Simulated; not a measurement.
Computed with an electronic-structure code (plane waves, PAW, 420 eV cutoff): PBE+U (U_eff = 6 eV on X's open shell), scalar-relativistic, collinear spin, 10×10×10 k-mesh, Gaussian smearing of 0.05 eV. The datasets are the program's generated set soft_2.

A compound XN has these computed properties.

```json
{
  "Space group": "Fm-3m (No. 225)",
  "Conventional cell": "a = 5.002 Å, b = 5.002 Å, c = 5.002 Å, α = 90.00°, β = 90.00°, γ = 90.00°",
  "Volume": "15.65 Å³/atom",
  "Band gap": "zero (metallic)",
  "Density of states at the Fermi level": "0.03 states/(eV·atom) (so small a value isn't resolved on this mesh)",
  "Magnetic state": "ferromagnetic",
  "Site spin moments": "X 6.94; N -0.14 μB",
  "Spin moment of the cell": "7.00 μB",
  "Bader charges": "X 1.78; N -1.78 e",
  "f electrons (orthogonalised atomic orbitals)": "X 7.04",
  "Bulk modulus (Birch–Murnaghan)": "150 GPa",
  "Pressure derivative B0′": "4.3"
}
```

Sites: X on 4b, N on 4a.

Question: Which element is X?
A. Tb
B. Eu
C. Dy
D. Gd

Answer: D. X is Gd, so the compound is GdN.

The start was a prototype's sites filled with these elements; the Crystallography Open Database holds the compound in this structure.

No spin–orbit coupling, a notable omission for heavy elements. The run wasn't fully tested for a lower electronic state. Site moments are of spin, integrated over atomic spheres.

Timing: 8 of the runs behind this (inputs of 2 atoms) took 1.4 to 5.1 s of wall time each (median 1.5 s), on 2 threads of AMD EPYC 9R45 (Zen 5). Launch command: `dft run input.yaml --threads 2 --pin off --max-ram 3072MiB --backend cpu --events-out ev --progress --plain --runs-dir out`. The hosts were shared, so the times are rough. The program was a development build.
